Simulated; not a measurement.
**RbLaS₂ in the NaFeO2-type structure**

**The experiment.** The Crystallography Open Database holds a measured cell of trigonal RbLaS2 (space group R-3m) at 293 K (1996): a, c = 4.296, 22.930 Å, 30.54 Å³/atom.

Computed with an electronic-structure code (plane waves, PAW, 420 eV cutoff): PBE, scalar-relativistic, no spin polarisation, 10×10×10 k-mesh, Gaussian smearing of 0.05 eV. The datasets are the program's generated set soft_2.

```cif
data_structure
_symmetry_space_group_name_H-M 'P 1'
_symmetry_Int_Tables_number 1
_cell_length_a 8.0790
_cell_length_b 8.0790
_cell_length_c 8.0790
_cell_angle_alpha 31.074
_cell_angle_beta 31.074
_cell_angle_gamma 31.074
_cell_volume 124.63
loop_
_atom_site_label
_atom_site_type_symbol
_atom_site_fract_x
_atom_site_fract_y
_atom_site_fract_z
_atom_site_occupancy
Rb1 Rb 0.50000 0.50000 0.50000 1
La1 La 0.00000 0.00000 0.00000 1
S1 S 0.26751 0.26751 0.26751 1
S2 S 0.73249 0.73249 0.73249 1
```

The start was a prototype's sites filled with these elements; the Crystallography Open Database holds the compound in this structure.

The geometry was relaxed with PBE and stays fixed; the gap of the first row includes a band path, the others are on their meshes. A negative pressure means that the level wants a smaller cell.

```tsv
level	k-mesh	gap (eV)	P (GPa)	f electrons (Löwdin)	rough cost (core-min)
PBE	10×10×10	2.68	0.0	0.25	–
```

One more run on this cell gave a gap of 2.63 eV, a pressure of 0.0 GPa. Which level was it?
A. PBE with spin–orbit coupling (10×10×10)
B. PBEsol (10×10×10)
C. LDA (10×10×10)
D. r²SCAN (10×10×10, 500 eV)

A.

One more run on this cell gave a gap of 3.02 eV, a pressure of -0.2 GPa. Which level was it?
A. PBE with spin–orbit coupling (10×10×10)
B. PBEsol (10×10×10)
C. LDA (10×10×10)
D. r²SCAN (10×10×10, 500 eV)

D.

The levels offered and not asked for:
| level | k-mesh | gap (eV) | P (GPa) | f electrons (Löwdin) | rough cost (core-min) |
| --- | --- | --- | --- | --- | --- |
| PBEsol | 10×10×10 | 2.57 | -2.0 | 0.25 | 0.4 |
| LDA | 10×10×10 | 2.49 | -3.4 | 0.26 | 0.4 |

**Reading the ladder.**

To first order a pressure P at this geometry moves the equilibrium volume by ΔV/V ≈ P/B0, with B0 = 36 GPa from PBE's equation of state: r²SCAN −0.23/36.4 = −0.6 %, about 31.0 Å³/atom; PBEsol −1.96/36.4 = −5.4 %, about 29.5 Å³/atom; LDA −3.36/36.4 = −9.2 %, about 28.3 Å³/atom (from 31.16). These are estimates, not relaxations, and those over 6 % overshoot where the cell shrinks, since it stiffens.

The database's cell has 30.54 Å³/atom; among these estimates r²SCAN comes closest.

The pressures rise from LDA over PBEsol to PBE. The gradient terms favour an uneven density and so weaken the binding; PBEsol's are smaller than PBE's, and LDA has none.

**Comparison.** The computed cell (4.328, 23.049 Å, 31.16 Å³/atom) differs from the database's by +2.0 % in volume, about +0.7 % in length. PBE usually overestimates volumes by a few per cent. The static lattice also lacks zero-point motion and thermal expansion, roughly 1.1 to 2.7 % in volume at 293 K by Grüneisen's rule, γ·3k_BT/(B0·V0) with γ of 1 to 2.5, so its own overestimate is larger than the figure.

Semilocal functionals underestimate band gaps, commonly by a third or more.

Pressures are a third of the stress tensor's trace; costs are rough, on shared cores (Arm Neoverse V1).
